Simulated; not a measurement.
CuF₂, settings compared

Run with:

```bash
dft run input.yaml --threads 1 --pin off --max-ram 2560MiB --backend cpu --events-out ev --progress --plain --runs-dir out
```

The input file (plane waves):

```yaml
crystal:
  lattice:
    - [4.77876997, 0.0, 0.0]
    - [0.0, 4.77876997, 0.0]
    - [0.0, 0.0, 3.14133245]
  atoms:
    - { symbol: Cu, position: [0.0, 0.0, 0.0], spin: 0.7 }
    - { symbol: Cu, position: [0.5, 0.5, 0.5], spin: 0.7 }
    - { symbol: F, position: [0.304, 0.304, 0.0] }
    - { symbol: F, position: [0.696, 0.696, 0.0] }
    - { symbol: F, position: [0.804, 0.196, 0.5] }
    - { symbol: F, position: [0.196, 0.804, 0.5] }
kpoints:
  mp_grid: { grid: [4, 4, 6], shift: [0, 0, 0] }
magnetization:
  spin_polarized: true
scf:
  occupations: { method: gaussian, width: 0.0826 }
hamiltonian:
  pseudopotentials: { kind: paw }
  xc: pbe
  hubbard:
    projectors: all-electron-ortho-atomic
    sites: [{ species: Cu, l: d, u_eff: 2.61 }]
basis:
  ecutwfc: 420
output:
  forces: true
  stress: true
  eigenvalues: true
relax:
  max_steps: 40
  cell: {}
```

Origin of the cell: a known structure type with other elements, at an estimated volume, so it need not be a known compound.

Output of this run (shortened):

```
SCF iter   1: F=—  HF=-16489.305190 eV  Δρ=1.91e-1  dr2=4.32e1  dr2_m=1.99e0  M=0.558 μB ∫|m|=0.568 μB  defer=4
SCF iter   2: F=—  HF=-16480.307966 eV  Δρ=5.37e-2  dr2=3.32e0  dr2_m=2.87e-1  M=1.063 μB ∫|m|=1.071 μB  defer=116
SCF iter   3: F=—  HF=-16479.569402 eV  Δρ=2.20e-2  dr2=5.60e-1  dr2_m=8.17e-2  M=1.403 μB ∫|m|=1.413 μB  defer=112
SCF iter   4: F=—  HF=-16479.830108 eV  Δρ=2.42e-2  dr2=1.39e-1  dr2_m=2.17e-1  M=1.829 μB ∫|m|=1.859 μB  defer=112
SCF iter   5: F=—  HF=-16480.144597 eV  Δρ=1.92e-2  dr2=1.76e-1  dr2_m=5.65e-2  M=1.992 μB ∫|m|=2.033 μB  defer=112
[… 15 lines left out …]
SCF iter  21: F=—  HF=-16480.474157 eV  Δρ=7.58e-4  dr2=1.27e-4  dr2_m=9.30e-5  M=2.000 μB ∫|m|=2.067 μB  defer=116
SCF iter  22: F=—  HF=-16480.474441 eV  Δρ=3.31e-4  dr2=2.78e-5  dr2_m=1.73e-5  M=2.000 μB ∫|m|=2.067 μB  defer=116
SCF iter  23: F=—  HF=-16480.474489 eV  Δρ=3.48e-5  dr2=3.98e-7  dr2_m=2.19e-7  M=2.000 μB ∫|m|=2.067 μB  defer=116
SCF iter  24: F=—  HF=-16480.474490 eV  Δρ=1.16e-5  dr2=6.50e-8  dr2_m=2.25e-8  M=2.000 μB ∫|m|=2.067 μB
SCF iter  25: F=-16480.474490 eV  HF=-16480.474490 eV  Δρ=7.41e-6  dr2=2.75e-8  dr2_m=7.30e-9  M=2.000 μB ∫|m|=2.067 μB
relax step   1: F+E_penalty+E_count = -16480.474490 eV  Δ(F+E_penalty+E_count) = +0.000e0 eV  max|allowed force component| = 5.833e-1 eV/Å  Δτ_max = 0.0000 Å  P = -0.548 GPa  Ω = 71.737 Å³  ( […]
relax step   2: F+E_penalty+E_count = -16480.579419 eV  Δ(F+E_penalty+E_count) = -1.049e-1 eV  max|allowed force component| = 5.649e-1 eV/Å  Δτ_max = 0.0122 Å  P = -0.379 GPa  Ω = 71.927 Å³ […]
relax step   3: F+E_penalty+E_count = -16480.649438 eV  Δ(F+E_penalty+E_count) = -7.002e-2 eV  max|allowed force component| = 8.991e-1 eV/Å  Δτ_max = 0.1819 Å  P = +10.041 GPa  Ω = 73.034 Å³ […]
relax step   4: F+E_penalty+E_count = -16480.655686 eV  Δ(F+E_penalty+E_count) = -6.248e-3 eV  max|allowed force component| = 2.447e-1 eV/Å  Δτ_max = 0.0434 Å  P = -8.905 GPa  Ω = 83.263 Å³ […]
relax step   5: F+E_penalty+E_count = -16480.868850 eV  Δ(F+E_penalty+E_count) = -2.132e-1 eV  max|allowed force component| = 1.809e-1 eV/Å  Δτ_max = 0.0593 Å  P = +0.538 GPa  Ω = 74.293 Å³ […]
[… 7 lines left out …]
relax step  13: F+E_penalty+E_count = -16480.975896 eV  Δ(F+E_penalty+E_count) = +2.106e-3 eV  max|allowed force component| = 1.456e-2 eV/Å  Δτ_max = 0.0085 Å  P = +0.231 GPa  Ω = 80.095 Å³ […]
relax step  14: F+E_penalty+E_count = -16480.974722 eV  Δ(F+E_penalty+E_count) = +1.174e-3 eV  max|allowed force component| = 3.815e-3 eV/Å  Δτ_max = 0.0000 Å  P = -0.034 GPa  Ω = 80.373 Å³ […]
relax step  15: F+E_penalty+E_count = -16480.979614 eV  Δ(F+E_penalty+E_count) = -4.892e-3 eV  max|allowed force component| = 3.865e-3 eV/Å  Δτ_max = 0.0000 Å  P = -0.001 GPa  Ω = 80.373 Å³  stress off target by 6.97e-2 GPa […]
relax step  16: F+E_penalty+E_count = -16480.979025 eV  Δ(F+E_penalty+E_count) = +5.893e-4 eV  max|allowed force component| = 1.261e-4 eV/Å  Δτ_max = 0.0015 Å  P = +0.006 GPa  Ω = 80.516 Å³ […]
relax step  17: F+E_penalty+E_count = -16480.979564 eV  Δ(F+E_penalty+E_count) = -5.385e-4 eV  max|allowed force component| = 1.565e-4 eV/Å  Δτ_max = 0.0000 Å  P = +0.010 GPa  Ω = 80.516 Å³  stress off target by 1.82e-2 GPa […]
SCF 1 converged in 14 iterations: F = -16480.979564 eV  dr2 = 3.98e-9
a single-point calculation of the run's input, under the relaxation's own `scf.mixing.negative_modes` where the relaxation goes by `scf.lower_state_search: light` itself or types `scf.max_ite […]
SCF converged after 6 iterations
Magnetization: 2.0000 μB (34.0000 up, 32.0000 down)
Absolute magnetization: 2.0752 μB (∫|ρ↑−ρ↓|, with the PAW one-centre terms)
Spin contamination: 0.0013 ħ² per cell (⟨S²⟩ above its minimum at these occupations)
Per-site moments (μB) at R_I (Å): [(0.741131, 0.801422), (0.741131, 0.801422), (0.121240, 0.801422), (0.121240, 0.801422), (0.121240, 0.801422), (0.121240, 0.801422)]
Free energy (F): -16480.979564 eV
Harris-Foulkes:  -16480.979564 eV  (|F-HF|=3.64e-12)
Internal energy: -16480.979564 eV  (E = F + TS)
E sigma→0 (E₀):  -16480.979564 eV
Fermi energy:    4.101264 eV
--- Per-component energies (eV) ---
  E_band       = -1340.097587
  E_kinetic    = 1410.612963
  E_local      = -13890.553173  (includes V_loc(G=0)·N_el)
  E_nonlocal   = 1075.474860
  E_hartree    = 5938.565508
  E_xc         = -491.675670
  E_vxc        = -631.205454  (∫ρ·V_xc dr)
  E_hubbard    = 0.678794  (on-site DFT+U / exact-exchange correction)
  E_vhub       = -22.725454  (the Hubbard potential's part of the band-sum identity)
  E_paw        = -4123.864136  (= ΣΔE_a)
  E_vpaw       = -1158.841842  (= ΣTr[D̂ρ^β])
  E_aug_tail   = 0.009126  (compensation charges beyond the density's cutoff)
  E_ewald      = -6400.227836
  E_smearing   = -0.000000  (= −TS)
  Σ components = -16480.979564   (vs F -16480.979564, Δ=0.00e0)
--- Forces (eV/Å), atoms counted from 1 ---
  atom   1  Cu     0.000000     0.000000     0.000000
  atom   2  Cu     0.000000     0.000000     0.000000
  atom   3  F      0.000157     0.000157     0.000000
  atom   4  F     -0.000157    -0.000157     0.000000
  atom   5  F      0.000157    -0.000157     0.000000
  atom   6  F     -0.000157     0.000157     0.000000
  max |Σ_I F_I| component: 3.25e-19 eV/Å
--- Stress (GPa, compression-positive) ---
        0.018150       0.000000       0.000000
        0.000000       0.018150       0.000000
        0.000000       0.000000      -0.007391
  P = ⅓ Tr σ = 0.0096 GPa (0.096 kbar)
--- Relaxed structure (13 steps of the walk, 13 accepted, 4 SCFs on fresh bases) ---
  F+E_penalty+E_count = -16480.979564 eV   max|allowed force component| = 1.565e-4 eV/Å   (the final SCF, on the basis selected at the relaxed cell)
  cell:  # Å, volume = 80.5161 Å³
    - [5.241282, 0.0, 0.0]
    - [0.0, 5.241282, 0.0]
    - [0.0, 0.0, 2.930945]
  atoms:
    - { symbol: Cu, position: [-1.302e-18, 1.179e-18, 0.0] }
    - { symbol: Cu, position: [0.5, 0.5, 0.500000] }
    - { symbol: F, position: [0.327915, 0.327915, 0.0] }
    - { symbol: F, position: [0.672085, 0.672085, 0.0] }
    - { symbol: F, position: [0.827915, 0.172085, 0.500000] }
    - { symbol: F, position: [0.172085, 0.827915, 0.500000] }
```

The same input was run again with these changes:

1. `hamiltonian.dispersion` default → d3bjatm; `accuracy` default → low
2. `scf.initial_density.chi_scale` default → 0.1; `relax.f_tol` default → 0.005; `relax.max_displacement` default → 0.05; `hamiltonian.dispersion` default → d4
3. `basis.ecutrho_ratio` default → 9; `hamiltonian.dispersion` default → d3bjatm
4. `relax.f_tol` default → 0.05; `relax.max_displacement` default → 0.5; `hamiltonian.dispersion` default → d3bjatm

```json
{"run": "base", "end": "converged", "SCF iterations": "150", "volume (Å³/atom)": "13.42", "max force component (eV/Å)": "0.000", "moment (μB)": "2.00", "ΔE(σ→0) (meV/atom)": "0"}
{"run": "1", "end": "converged", "SCF iterations": "114", "volume (Å³/atom)": "12.77", "max force component (eV/Å)": "0.002", "moment (μB)": "2.00", "ΔE(σ→0) (meV/atom)": "–"}
{"run": "2", "end": "converged", "SCF iterations": "122", "volume (Å³/atom)": "12.69", "max force component (eV/Å)": "0.001", "moment (μB)": "2.00", "ΔE(σ→0) (meV/atom)": "–"}
{"run": "3", "end": "converged", "SCF iterations": "112", "volume (Å³/atom)": "12.77", "max force component (eV/Å)": "0.002", "moment (μB)": "2.00", "ΔE(σ→0) (meV/atom)": "–"}
{"run": "4", "end": "converged", "SCF iterations": "121", "volume (Å³/atom)": "12.76", "max force component (eV/Å)": "0.000", "moment (μB)": "2.00", "ΔE(σ→0) (meV/atom)": "–"}
```

Energies are compared only where functional, datasets, charge and starting cell are the same.

Not properties of the system: run 1 (too coarse or loose: `accuracy` = low).

Caveats of the base run: no dispersion correction, so spacings can come out too large where layers or molecules are weakly bound; one start, so the magnetic state may not be the lowest; the end state was compared with a single point and may differ; the relaxation held the start's symmetry, so the end may be a saddle point.

The base run took 2.1 min on 1 thread of Intel(R) Xeon(R) 6975P-C (Granite Rapids), on a shared host, peak memory 0.57 GiB, from the program's own first density.
